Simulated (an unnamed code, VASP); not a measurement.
Two plane-wave programs on PbO

Contents of INCAR:

```
PREC = Accurate
ENCUT = 600
EDIFF = 1E-6
ISMEAR = -1
SIGMA = 0.05
LREAL = F
LASPH = T
NELM = 80
ALGO = Normal
ISIF = 3
LWAVE = F
LCHARG = F
GGA = PE
IBRION = 2
NSW = 60
EDIFFG = -0.005
```

KPOINTS

```
Automatic mesh
0
Gamma
  12 12 12
```

File POSCAR:

```
PbO
1.0
    3.2713116536      0.0000000000      0.0000000000
    0.0000000000      3.2713116536      0.0000000000
    0.0000000000      0.0000000000      3.2713116536
Pb O
1 1
Direct
    0.0000000000      0.0000000000      0.0000000000
    0.5000000000      0.5000000000      0.5000000000
```

Input for the unnamed code:

```yaml
crystal:
  lattice:
    - [3.2713116536, 0.0, 0.0]
    - [0.0, 3.2713116536, 0.0]
    - [0.0, 0.0, 3.2713116536]
  atoms:
    - { symbol: Pb, position: [0.0, 0.0, 0.0] }
    - { symbol: O, position: [0.5, 0.5, 0.5] }
kpoints:
  mp_grid: { grid: [12, 12, 12] }
scf:
  occupations: { method: fermi_dirac, width: 0.05 }
hamiltonian:
  xc: pbe
  pseudopotentials: { kind: paw }
output:
  forces: true
  stress: true
relax:
  f_tol: 0.005
  max_steps: 40
  cell: {}
```

Alike in both runs: task relaxation of cell and atoms; functional PBE; k mesh 12 × 12 × 12; occupations fermi-dirac, width 0.05 eV; no spin polarisation.

|  | VASP | unnamed code |
| --- | --- | --- |
| version | VASP 6.6.1 | unnamed code |
| potentials or method | VASP PAW PBE potentials, release 64 (Pb_d, O) | PAW with the unnamed code's default frozen-core files, scalar-relativistic |
| plane-wave cutoff (eV) | 600 | 420 |
| valence electrons in the cell | 20 | 20 |

```tsv
	VASP	unnamed code	unnamed code less VASP
relaxed volume (Å³/atom)	16.60	16.62	+0.016
relaxed cell length with the largest relative difference (Å)	3.214	3.215	+0.0011
energy change over the relaxation (meV/atom)	-13	-12	+0.6
```

Time and hardware:

- unnamed code: 8.6 s of wall time on 2 threads of an Arm Neoverse V2, started by `dft run input.yaml --threads 2 --pin off --max-ram 5120MiB --backend cpu --events-out ev --progress --plain --runs-dir out`.

Each time is that of a single run on a shared host, so it is rough. The unnamed code's time covers its whole relaxation, of 8 steps. The unnamed code was a development build. These times show the scale of the cost.
